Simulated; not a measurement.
The calculation used DFT PBE, scalar-relativistic, plane waves, PAW. All cells share a 420 eV cutoff and Γ-centred k meshes spaced at most about 0.3 Å⁻¹ (about 0.25 or finer for metals, 2π included). No spin polarisation.

All energies are static (0 K, no zero-point motion).

Two forms of W4N were relaxed alike.

A.

```xyz
5
Lattice="4.1217 0.0000 0.0000 0.0000 4.1217 0.0000 0.0000 0.0000 4.1956" Properties=species:S:1:pos:R:3 pbc="T T T"
W     0.0000    0.0000    0.0000
W     0.0000    2.0609    2.3038
W     2.0609    0.0000    1.8918
W     2.0609    2.0609    0.0000
N     2.0609    2.0609    2.0978
```

B.

```xyz
10
Lattice="4.6686 -2.1403 0.0000 4.6686 2.1403 0.0000 -3.3528 0.0000 6.9583" Properties=species:S:1:pos:R:3 pbc="T T T"
W     1.4121    0.0000    4.0140
W     0.6698    0.0000    1.2762
W     7.3386    0.0000    2.1078
W     5.3146    0.0000    5.6821
W    -1.3542    0.0000    4.8505
W     2.6050    0.0000    6.6618
W     4.5723    0.0000    2.9443
W     3.3795    0.0000    0.2965
N     3.3991    0.0000    4.7229
N     2.5853    0.0000    2.2354
```

Question: Which form is favoured at zero pressure, and by what margin per atom?

Answer: B is lower, by 109 meV/atom. A has space group P-4m2 (No. 115), 14.3 Å³/atom and no gap on its mesh; B has space group C2/m (No. 12), 13.9 Å³/atom and no gap. In A, W on a site of symmetry -4m2 is surrounded by 8 W at 2.80–2.91 Å and 4 W at 3.09 Å; around W on a site of symmetry 2mm lie 2 N at 2.07 Å and 12 W at 2.80–3.09 Å; around N lie 6 W at 2.07–2.10 Å; 1 more site not described. In B, W on its first site has 2 N at 2.11–2.13 Å, 11 W at 2.82–3.13 Å, 1 W at 3.34 Å, 2 N at 3.50 Å and 1 W at 3.52 Å; W on its second site has 1 N at 2.14 Å and 12 W at 2.73–3.06 Å; N has 6 W at 2.10–2.15 Å and 1 N at 2.62 Å; 2 more sites not described. Origin: A, invented; B, invented, then shaken at random and relaxed again. Shaken at random and relaxed again, A came back.

Spin–orbit coupling, which can matter for W, is left out. A magnetic state wasn't ruled out in cells without spin, among them P-4m2. Cells without such a test can be saddle points.
